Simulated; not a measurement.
Computed with DFT PBE, scalar-relativistic, plane waves, PAW. Settings: cutoff 420 eV, Γ-centred meshes spaced at most about 0.3 Å⁻¹, and about 0.25 Å⁻¹ or finer for metals (2π included), Gaussian smearing. Spin is collinear in cells that carry moments; the others ran without spin or lost their moments.

Temperature and zero-point effects are left out.

Two relaxed structures of Li2CaO2:

A. (no moments)

```yaml
crystal:
  lattice:
    - [3.72570, 0.00000, 0.00000]
    - [0.00000, 3.72570, 0.00000]
    - [0.00000, 0.00000, 5.32379]
  atoms:
    - { symbol: Li, position: [0.00000, 0.00000, 0.00000] }
    - { symbol: Li, position: [0.50000, 0.50000, 0.50000] }
    - { symbol: Ca, position: [0.00000, 0.00000, 0.50000] }
    - { symbol: O, position: [0.50000, 0.00000, 0.71205] }
    - { symbol: O, position: [0.00000, 0.50000, 0.28795] }
```

B. (parallel moments up to 0.8 μB)

```yaml
crystal:
  lattice:
    - [4.01148, 0.00000, 0.00000]
    - [-2.00574, 3.47404, 0.00000]
    - [0.00000, 0.00000, 9.60430]
  atoms:
    - { symbol: Li, position: [0.00000, 0.00000, 0.85321] }
    - { symbol: Li, position: [0.00000, 0.00000, 0.14679] }
    - { symbol: Ca, position: [0.00000, 0.00000, 0.50000] }
    - { symbol: O, position: [0.33333, 0.66667, 0.50000] }
    - { symbol: O, position: [0.66667, 0.33333, 0.50000] }
```

Question: Which form is favoured at zero pressure, and by what margin per atom?

Answer: A is lower, by 1.38 eV/atom. A has space group P-4m2 (No. 115), 14.8 Å³/atom and a gap of 3.46 eV on its mesh; B has space group P6/mmm (No. 191), 26.8 Å³/atom and no gap. Counting O atoms around Ca and Li (those within 1.25 times the shortest such distance or 1.15 times the sum of covalent radii; the shortest distance is added where it is long for a bond; a slash parts the counts of unlike sites), A has Li 4/4 from 2.4 Å, Ca 4 and B has Li 6 from 4.1 Å, Ca 6. Their magnetic states differ too. The denser one is the lower, and pressure would at first widen the difference. In A, Li on its first site has 4 O at 2.41 Å and 2 Ca at 2.66 Å; Ca is surrounded by 4 O at 2.18 Å and 6 Li at 2.63–2.66 Å; O has 2 Ca at 2.18 Å, 2 Li at 2.18 Å and 2 Li at 2.41 Å; 1 more site not described. In B, Li has 1 Li at 2.82 Å; around Ca lie 6 O at 2.32 Å; O has 3 Ca at 2.32 Å and 3 O at 2.32 Å. Both come from invented guesses. The lowest form computed isn't among them: it has space group P-3m1 (No. 164), 10.7 Å³/atom and lies 0.48 eV/atom below the best shown.

Kohn–Sham gaps at this level usually fall short of measured ones. The zero gap of P6/mmm may come from the functional, which often closes small gaps. The magnetic state reached may not be the lowest. Cells relaxed within their symmetry can be saddle points. Some types were kept out of the candidates beforehand, so the set may lack a known form.
